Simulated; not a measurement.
Method: DFT PBE, scalar-relativistic, plane waves, PAW. All cells share a 420 eV cutoff and Γ-centred k meshes spaced at most about 0.3 Å⁻¹ (about 0.25 or finer for metals, 2π included). No spin polarisation in the final relaxations.

All energies are static (0 K, no zero-point motion). All come from trial cells, and lower structures may exist.

**Question.** These unrelaxed guesses for Si3Ni are each relaxed within their symmetry. Order them by the energy at which they end, lowest first.
A.

```xyz
4
Lattice="3.9752 0.0000 0.0000 -1.9876 3.4426 0.0000 0.0000 0.0000 4.1954" Properties=species:S:1:pos:R:3 pbc="T T T"
Si    0.0000    0.0000    2.0977
Si    0.0000    2.2951    0.0000
Si    1.9876    1.1475    0.0000
Ni    0.0000    0.0000    0.0000
```

B.

```xyz
4
Lattice="3.6367 0.0000 0.0000 0.0000 3.6367 0.0000 0.0000 0.0000 3.6367" Properties=species:S:1:pos:R:3 pbc="T T T"
Si    0.0000    1.8183    1.8183
Si    1.8183    0.0000    1.8183
Si    1.8183    1.8183    0.0000
Ni    0.0000    0.0000    0.0000
```

C.

```xyz
4
Lattice="0.0000 3.0710 3.0710 3.0710 0.0000 3.0710 3.0710 3.0710 0.0000" Properties=species:S:1:pos:R:3 pbc="T T T"
Si    1.5355    1.5355    1.5355
Si    4.6065    4.6065    4.6065
Si    3.0710    3.0710    3.0710
Ni    0.0000    0.0000    0.0000
```

D.

```xyz
8
Lattice="4.7112 0.0000 0.0000 0.0000 4.7112 0.0000 0.0000 0.0000 4.7112" Properties=species:S:1:pos:R:3 pbc="T T T"
Si    1.1778    0.0000    2.3556
Si    2.3556    3.5334    0.0000
Si    3.5334    0.0000    2.3556
Si    2.3556    1.1778    0.0000
Si    0.0000    2.3556    3.5334
Si    0.0000    2.3556    1.1778
Ni    0.0000    0.0000    0.0000
Ni    2.3556    2.3556    2.3556
```

**Answer.** B (ends in Pm-3m, Cu3Au (L1_2) type, 0 meV/atom), D (ends in Pm-3n, A15 type, 30 meV/atom), C (ends in Fm-3m, BiF3 (D0_3) type, 48 meV/atom), A (ends in P6/mmm, Li3N type, 242 meV/atom). Even the lowest end lies +0.24 eV/atom against the elements.

Trial moments died out on the coarse mesh in Pm-3m, Pm-3n, Fm-3m and P6/mmm; another magnetic start might hold. Cells relaxed within their symmetry can be saddle points. Some types were kept out of the candidates beforehand, so the set may lack a known form.

Wall times with 4 to 8 atoms in the input, where recorded: PBE single point (4 runs), 7.5 to 14 s each; PBE cell relaxation (4 runs), 44 to 70 s each. They ran on one thread of Intel Xeon at 2.5 GHz (Skylake/Cascade Lake). Launch command: `dft run input.yaml --threads 1 --pin off --max-ram 2560MiB --backend cpu --events-out ev --progress --plain --runs-dir out`. Each time covers all that its run computed. The hosts were shared with other jobs. The program was a development build.
